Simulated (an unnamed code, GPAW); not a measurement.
InGaN2: PBE in single-zeta orbitals, run from Python

These are simulated results from GPAW 26.7.0, not measurements. The cell was built from a prototype and was relaxed with r2SCAN in plane waves (unnamed code). It may be hypothetical. All runs are without spin polarisation.

It is trigonal, P3m1 (No. 156); a = 3.359 Å, c = 5.505 Å in the conventional setting, 13.45 Å³ an atom. Ga is surrounded by 4 N at 1.92–2.03 Å; In is surrounded by 4 N at 2.10–2.18 Å; N is surrounded by 1 Ga at 1.92 Å and 3 In at 2.10 Å; N is surrounded by 3 Ga at 2.03 Å and 1 In at 2.18 Å.

The basis is minimal: single zeta, one radial function for each shell that the log's basis lists. It describes the filled bands fairly and the empty ones poorly.

run.py reads:

```python
import json
from ase import Atoms
from gpaw import GPAW, PW, FermiDirac

atoms = Atoms(['Ga', 'In', 'N', 'N'],
              cell=[[3.359386, -0.0, 0.0], [-1.679693, 2.909314, -0.0], [0.0, -0.0, 5.504804]],
              scaled_positions=[[0.333333, 0.666667, 0.002421], [0.666667, 0.333333, 0.50027], [0.333333, 0.666667, 0.351695], [0.666667, 0.333333, 0.895614]],
              pbc=True)
calc = GPAW(mode='lcao', basis='sz(dzp)', h=0.2, xc='PBE', kpts={'size': (6, 6, 4), 'gamma': True},
            occupations=FermiDirac(0.02), maxiter=100, legacy_gpaw=True, txt='gpaw.txt')
atoms.calc = calc
res = {'energy': atoms.get_potential_energy(force_consistent=True)}
res['electrons'] = calc.get_number_of_electrons()
res['k'] = calc.get_ibz_k_points().tolist()
res['levels'] = [calc.get_eigenvalues(kpt=i).tolist() for i in range(len(res['k']))]
points = [[0.0, 0.0, 0.0], [0.5, 0.0, 0.0], [0.333333, 0.333333, 0.0], [0.0, 0.0, 0.5], [0.5, 0.0, 0.5], [0.333333, 0.333333, 0.5]]
bands = calc.fixed_density(kpts=points, symmetry='off', txt='bands.txt')
res['points'] = [bands.get_eigenvalues(kpt=i).tolist() for i in range(len(points))]
json.dump(res, open('results.json', 'w'))
print('free energy (eV):', round(res['energy'], 5))
```

Command: `python run.py`.

The log gpaw.txt, trimmed of paths, versions and times, then the last line on the terminal. An iter line gives the energy in eV and the logarithms of the changes of orbitals (plane waves alone) and density (c: converged):

```
___ ___ ___ _ _ _
 |   |   |_  | | | |

 | | | | | . | | | |

 |__ |  _|___|_____|  26.7.0
 |___|_|

Input parameters:
  basis: sz(dzp)
  h: 0.2
  kpts: {gamma: True,
         size: (6, 6, 4)}
  maxiter: 100
  mode: lcao
  occupations: {fixmagmom: False,
                name: fermi-dirac,
                width: 0.02}
  xc: PBE

System changes: positions, numbers, cell, pbc, initial_charges, initial_magmoms

Initialize ...

species:
  Ga:
    name:    Gallium
    Z:       31.0
    valence: 3
    core:    28
    charge:  0.0  # [|e|]
    compensation charges:
      type: gauss
      rc: 0.37  # [Å]
      lmax: 2
    cutoffs:
      filter: 2.06  # [Å]
      core: 4.17  # [Å]
    projectors
    | kind |    occ | energy [eV] | rcut [Å] |

    |------|--------|-------------|----------|

    |   4s |  2.000 |      -8.945 |    1.164 |

    |   4p |  1.000 |      -2.580 |    1.164 |

    |    s |        |      18.266 |    1.164 |

    |    p |        |      24.631 |    1.164 |

    |    d |        |       0.000 |    1.164 |

    LCAO basis set for Ga:
      Name: sz(dzp)
      Number of radial functions: 2
      Number of spherical harmonics: 4
        l=0, rc=7.2656 Bohr: 4s-sz confined orbital
        l=1, rc=10.3438 Bohr: 4p-sz confined orbital
      Number of RI-basis functions 0

  In:
    name:    Indium
    Z:       49.0
    valence: 13
    core:    36
    charge:  0.0  # [|e|]
    compensation charges:
      type: gauss
      rc: 0.36  # [Å]
      lmax: 2
    cutoffs:
      filter: 2.09  # [Å]
      core: 2.48  # [Å]
    projectors
    | kind |    occ | energy [eV] | rcut [Å] |

    |------|--------|-------------|----------|

    |   5s |  2.000 |      -8.203 |    1.185 |

    |   5p |  1.000 |      -2.521 |    1.244 |

    |   4d | 10.000 |     -18.629 |    1.148 |

    |    s |        |      19.008 |    1.185 |

    |    p |        |      24.691 |    1.244 |

    |    d |        |       8.583 |    1.148 |

    LCAO basis set for In:
      Name: sz(dzp)
      Number of radial functions: 3
      Number of spherical harmonics: 9
        l=0, rc=7.7188 Bohr: 5s-sz confined orbital
        l=1, rc=10.7500 Bohr: 5p-sz confined orbital
        l=2, rc=4.4219 Bohr: 4d-sz confined orbital
      Number of RI-basis functions 0

  N:
    name:    Nitrogen
    Z:       7.0
    valence: 5
    core:    2
    charge:  0.0  # [|e|]
    compensation charges:
      type: gauss
      rc: 0.18  # [Å]
      lmax: 2
    cutoffs:
      filter: 1.11  # [Å]
      core: 0.96  # [Å]
    projectors
    | kind |    occ | energy [eV] | rcut [Å] |

    |------|--------|-------------|----------|

    |   2s |  2.000 |     -18.583 |    0.603 |

    |   2p |  3.000 |      -7.089 |    0.529 |

    |    s |        |       8.629 |    0.603 |

    |    p |        |      20.123 |    0.529 |

    |    d |        |       0.000 |    0.577 |

    LCAO basis set for N:
      Name: sz(dzp)
      Number of radial functions: 2
      Number of spherical harmonics: 4
        l=0, rc=4.8594 Bohr: 2s-sz confined orbital
        l=1, rc=6.0625 Bohr: 2p-sz confined orbital
      Number of RI-basis functions 0

Reference energy: -215823.534198  # eV

Spin-paired calculation

Convergence criteria:
 Maximum [total energy] change in last 3 cyles: 0.0005 eV / valence electron
 Maximum integral of absolute [dens]ity change: 0.0001 electrons / valence electron
 Maximum integral of absolute [eigenst]ate change: 4e-08 eV^2 / valence electron
 Maximum number of scf [iter]ations: 100
 (Square brackets indicate name in SCF output, whereas a 'c' in
 the SCF output indicates the quantity has converged.)

Symmetries present (total): 1

  ( 1  0  0)
  ( 0  1  0)
  ( 0  0  1)

144 k-points: 6 x 6 x 4 Monkhorst-Pack grid + [1/12,1/12,1/8]
76 k-points in the irreducible part of the Brillouin zone
       k-points in crystal coordinates                weights
   0:     0.00000000    0.00000000    0.00000000          1/144
   1:     0.00000000    0.00000000    0.25000000          2/144
   2:     0.00000000    0.00000000    0.50000000          1/144
   3:     0.00000000    0.16666667   -0.25000000          2/144
   4:     0.00000000    0.16666667    0.00000000          2/144
   5:     0.00000000    0.16666667    0.25000000          2/144
   6:     0.00000000    0.16666667    0.50000000          2/144
   7:     0.00000000    0.33333333   -0.25000000          2/144
   8:     0.00000000    0.33333333    0.00000000          2/144
   9:     0.00000000    0.33333333    0.25000000          2/144
          ...
  75:     0.50000000    0.50000000    0.50000000          1/144

Wave functions: LCAO
  Diagonalizer: Serial LAPACK
  Atomic Correction: dense with blas
  Data-type: complex

Occupation numbers: Fermi-Dirac:
  width: 0.0200  # eV

Eigensolver
   LCAO using direct dense diagonalizer

Densities:
  Coarse grid: 16*16*28 grid
  Fine grid: 32*32*56 grid
  Total Charge: 0.000000

Density mixing:
  Method: separate
  Backend: msr1
  Linear mixing parameter: 0.05
  old densities: 10
  Width of damping distribution: 1.1
  Damping of long wavelength oscillations: 20

Hamiltonian:
  XC and Coulomb potentials evaluated on a 32*32*56 grid
  Using the PBE Exchange-Correlation functional
  Interpolation: tri-quintic (5. degree polynomial)
  Poisson solver: FastPoissonSolver using
    Stencil: 8*3+1=25 point O(h^6) finite-difference Laplacian
    FFT axes: [np.int64(0), np.int64(1), np.int64(2)]
    FST axes: []

XC parameters: PBE with 2 nearest neighbor stencil

Total number of cores used: 1

Number of atoms: 4
Number of atomic orbitals: 21
Number of bands in calculation: 20
Number of valence electrons: 26
Bands to converge: occupied
Positions:
   0 Ga    -0.000002    1.939544    0.013327    ( 0.0000,  0.0000,  0.0000)
   1 In     1.679695    0.969770    2.753888    ( 0.0000,  0.0000,  0.0000)
   2 N     -0.000002    1.939544    1.936012    ( 0.0000,  0.0000,  0.0000)
   3 N      1.679695    0.969770    4.930180    ( 0.0000,  0.0000,  0.0000)

Unit cell:
           periodic     x           y           z      points  spacing
  1. axis:    yes    3.359386   -0.000000    0.000000    16     0.1818
  2. axis:    yes   -1.679693    2.909314   -0.000000    16     0.1818
  3. axis:    yes    0.000000   -0.000000    5.504804    28     0.1966

  Lengths:   3.359386   3.359386   5.504804
  Angles:   90.000000  90.000000 119.999997

Effective grid spacing dv^(1/3) = 0.1958

iter:   1   -22.819444        c
iter:   2   -22.099317        c -0.82
iter:   3   -20.096910        c -0.88
iter:   4   -20.086724        c -1.59
iter:   5   -20.085636c       c -1.78
iter:   6   -20.084756c       c -2.78
iter:   7   -20.084644c       c -3.19
iter:   8   -20.084642c       c -4.05c

Converged after 8 iterations.

Energy contributions relative to reference atoms: (reference = -215823.534198)

Kinetic:       +107.620117
Potential:      -95.741220
External:        +0.000000
XC:             -33.078681
Entropy (-ST):   -0.000001
Local:           +1.115142
SIC:             +0.000000
--------------------------
Free energy:    -20.084642
Extrapolated:   -20.084642

Showing only first 2 kpts
 Kpt  Band  Eigenvalues  Occupancy
  0    11      7.06523    1.99993
  0    12      7.07386    1.99989
  0    13      7.45640    0.00018
  0    14     10.71606    0.00000

  1    11      6.94477    2.00000
  1    12      6.95298    2.00000
  1    13      8.79386    0.00000
  1    14     10.68228    0.00000

Fermi level: 7.27018

Gap: 0.383 eV
Transition (v -> c):
  (s=0, k=0, n=12, [0.00, 0.00, 0.00]) -> (s=0, k=0, n=13, [0.00, 0.00, 0.00])
No difference between direct/indirect transitions

free energy (eV): -20.08464
```

The gap in the log is over the mesh alone; results.json adds the listed points. PBE in single-zeta orbitals gives a gap of 0.38 eV. On the same cell, plane-wave PBE (unnamed code, 12×12×6 k points and the special points) gives a gap of 0.35 eV and r2SCAN a gap of 0.67 eV; on shared hosts these took about 7.9 and 17 core-seconds on the 4-atom cell. Semilocal gaps usually lie below measured ones.

No spin-orbit coupling is included; it can move band edges with weight on the heavy atoms by tenths of an eV.
